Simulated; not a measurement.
A relaxation of cell and atoms of a free-standing Janus 2H monolayer of MoSTe with the program, at the level HSE06. The starting cell comes from a relaxation with r2SCAN.

```yaml
crystal:
  lattice:
    - [3.3675647876, 0.0, 0.0]
    - [-1.6837823938, 2.916396655, 0.0]
    - [0.0, 0.0, 31.0533502432]
  atoms:
    - { symbol: Mo, position: [0.3333333333, 0.6666666667, 0.294325042] }
    - { symbol: S, position: [0.6666666667, 0.3333333333, 0.3414879611] }
    - { symbol: Te, position: [0.6666666667, 0.3333333333, 0.2336583998] }
  periodic: [true, true, false]
kpoints:
  mp_grid: { grid: [6, 6, 1] }
hamiltonian:
  xc: hse06
scf:
  occupations: { method: fermi_dirac, width: 0.02 }
relax:
  f_tol: 0.005
  cell: {}
output:
  write_density: true
  write_potential: true
  elf: true
  volumetric_format: npy
```

The trajectory has 7 recorded frames, each with fractional positions and then forces in eV/Å along x, y and z. The last, and any step after a large change of cell, is solved on a basis re-selected at its cell; pressure is positive in compression.

Step 1: energy 0.0 meV/atom from step 1, largest force component 0.340 eV/Å; a = 3.368 Å, b = 3.368 Å, c = 31.053 Å, α = 90.00°, β = 90.00°, γ = 120.00°
```
Mo 0.3333 0.6667 0.2943     0.000   0.000  -0.083
S  0.6667 0.3333 0.3415     0.000   0.000  -0.257
Te 0.6667 0.3333 0.2337     0.000   0.000   0.340
```

Step 2 (rejected): energy +4.0 meV/atom from step 1, largest force component 0.964 eV/Å; a = 3.320 Å, b = 3.320 Å, c = 31.053 Å, α = 90.00°, β = 90.00°, γ = 120.00°
```
Mo 0.3333 0.6667 0.2936     0.000   0.000   0.883
S  0.6667 0.3333 0.3408     0.000   0.000   0.081
Te 0.6667 0.3333 0.2351     0.000   0.000  -0.964
```

Step 3: energy -5.2 meV/atom from step 1, largest force component 0.047 eV/Å; a = 3.344 Å, b = 3.344 Å, c = 31.053 Å, α = 90.00°, β = 90.00°, γ = 120.00°
```
Mo 0.3333 0.6667 0.2943     0.000   0.000  -0.028
S  0.6667 0.3333 0.3413     0.000   0.000  -0.018
Te 0.6667 0.3333 0.2339     0.000   0.000   0.047
```

Step 4: energy -5.7 meV/atom from step 1, largest force component 0.098 eV/Å; a = 3.322 Å, b = 3.322 Å, c = 31.053 Å, α = 90.00°, β = 90.00°, γ = 120.00°
```
Mo 0.3333 0.6667 0.2942     0.000   0.000   0.063
S  0.6667 0.3333 0.3416     0.000   0.000  -0.098
Te 0.6667 0.3333 0.2337     0.000   0.000   0.036
```

Step 5: energy -5.9 meV/atom from step 1, largest force component 0.005 eV/Å; a = 3.329 Å, b = 3.329 Å, c = 31.053 Å, α = 90.00°, β = 90.00°, γ = 120.00°
```
Mo 0.3333 0.6667 0.2943     0.000   0.000  -0.005
S  0.6667 0.3333 0.3414     0.000   0.000   0.004
Te 0.6667 0.3333 0.2338     0.000   0.000   0.001
```

Step 6: energy -5.9 meV/atom from step 1, largest force component 0.001 eV/Å; a = 3.329 Å, b = 3.329 Å, c = 31.053 Å, α = 90.00°, β = 90.00°, γ = 120.00°
```
Mo 0.3333 0.6667 0.2943     0.000   0.000   0.001
S  0.6667 0.3333 0.3414     0.000   0.000  -0.001
Te 0.6667 0.3333 0.2338     0.000   0.000   0.000
```

Step 7: energy -5.8 meV/atom from step 1, largest force component 0.001 eV/Å; a = 3.329 Å, b = 3.329 Å, c = 31.053 Å, α = 90.00°, β = 90.00°, γ = 120.00°
```
Mo 0.3333 0.6667 0.2943     0.000   0.000   0.001
S  0.6667 0.3333 0.3414     0.000   0.000   0.000
Te 0.6667 0.3333 0.2338     0.000   0.000   0.000
```

In 6 steps the area changed by -2.3 %; between the first SCF and the last, each on a basis chosen for its cell, the energy fell by 5.8 meV an atom. At the end: in-plane lattice: a = 3.329 Å, b = 3.329 Å, γ = 120.0°; thickness between the outer nuclei 3.34 Å. Mo has 3 S at 2.42 Å and 3 Te at 2.69 Å; S has 3 Mo at 2.42 Å; Te has 3 Mo at 2.69 Å.

Simulation only: spin-unpolarised, and no claim that this is the phase found in nature.

Time and hardware: one of the runs behind this, the PBE band structure (3 atoms in its input), took 7.4 s on 2 threads (processor not recorded). Command: `dft run input.yaml --threads 2 --pin off --max-ram 18432MiB --backend cpu --events-out ev --progress --plain --runs-dir out`. The program was a development build.
